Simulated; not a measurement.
# TiBr2 (P-6m2) at 2 levels of theory

One geometry, relaxed with PBE; plane waves with PAW potentials, scalar-relativistic. No spin polarisation. Gaps are the least over mesh and band path; pressure is positive in compression, and isn't given for hybrids.

```xyz
3
Lattice="3.4688 0.0000 0.0000 -1.7344 3.0041 0.0000 0.0000 0.0000 7.9179" Properties=species:S:1:pos:R:3 pbc="T T T"
Ti    1.7344    1.0014    0.0000
Br    0.0000    0.0000    6.2273
Br    0.0000    0.0000    1.6906
```

```tsv
level	cutoff (eV)	k mesh	gap (eV)	pressure (GPa)
PBE	420	12×12×4	0.71	0.0
```

Question: What comes out on the same cell with HSE06?

Answer:
```csv
level,cutoff (eV),k mesh,gap (eV),pressure (GPa)
HSE06,420,6×6×4,1.10,-
```

The cell holds layers, chains or molecules and no dispersion correction was added, so their binding is poorly described.

The cell was found from a structure generator's guess, not taken from experiment.

Time and hardware: 3 of the runs behind this (inputs of 3 atoms) needed 32 s to 9.1 min of wall time each, on one thread of Arm Neoverse V2. The hosts were shared, and the program was a development build.
